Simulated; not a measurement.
# MoS2: the cell at several levels of theory

An exercise on one series of results from a longer session: the logs are not shown, and one member is left open.

Code: an electronic-structure code. PAW datasets, plane waves, zero pressure. The values are computed, spin-unpolarised, and not measurements.

### Starting point

In-plane lattice: a = 3.468 Å, b = 3.468 Å, γ = 120.0°; thickness between the outer nuclei 3.39 Å. Mo has 6 S at 2.62 Å; S has 3 Mo at 2.62 Å.

Structure file:

```xyz
3
Lattice="3.4682 0.0000 0.0000 -1.7341 3.0035 0.0000 0.0000 0.0000 18.0000" Properties=species:S:1:pos:R:3 pbc="T T F"
Mo    0.0000    2.0024    9.0000
S     1.7341    1.0012   10.6931
S     1.7341    1.0012    7.3069
```
Two periodic directions, a and b.

The first run:

File input.yaml:

```yaml
crystal:
  lattice:
    - [3.46818458, 0.0, 0.0]
    - [-1.73409229, 3.0035359513, 0.0]
    - [0.0, 0.0, 18.0]
  atoms:
    - { symbol: Mo, position: [0.3333333333, 0.6666666667, 0.5] }
    - { symbol: S, position: [0.6666666667, 0.3333333333, 0.5940627489] }
    - { symbol: S, position: [0.6666666667, 0.3333333333, 0.4059372511] }
  periodic: [true, true, false]
kpoints:
  mp_grid: { grid: [12, 12, 1] }
hamiltonian:
  xc: pbe
scf:
  occupations: { method: fermi_dirac, width: 0.02 }
relax:
  f_tol: 0.005
  cell: {}
output:
  write_density: true
  write_potential: true
  elf: true
  volumetric_format: npy
```

Among the steps run: PBE: cell and atoms; Relaxing with r2SCAN; Relaxation with PBEsol; Relaxing with LDA; HSE06: cell and atoms.

One table of the session follows, with a row left open; its other results are not shown here.

```
 level  a (Å)  area (Å²/atom)
   PBE      ?               ?
r2SCAN  3.184           2.926
PBEsol  3.141           2.847
   LDA  3.120           2.810
 HSE06  3.150           2.864
```

**Question.** Estimate the row for PBE.

The run gave: a (Å): 3.185; area (Å²/atom): 2.929. In the column «a (Å)» it is the highest.

The first relaxation changed the area by -15.7 % from the start. LDA gives the smallest cell and PBE the largest; they differ by 4.2 % in area, a mean of 2.1 % in length. The meshes differ: PBE 12×12×1, r2SCAN 12×12×1, PBEsol 12×12×1, LDA 12×12×1, HSE06 6×6×1.

Caveats from the session: Warnings in the runs' records: band table not solved further, slab cell height set.

Wall time of the runs with 3 atoms in the input: r2SCAN relaxation, 18 s; PBE relaxation, 21 s; LDA relaxation, 34 s; PBEsol relaxation, 41 s; HSE06 relaxation, 2.8 min. They ran on one NVIDIA H100 GPU, with 2 threads of AMD EPYC 7R13 (Zen 3). This isn't a like-for-like benchmark. The hosts were shared, and the program was a development build.
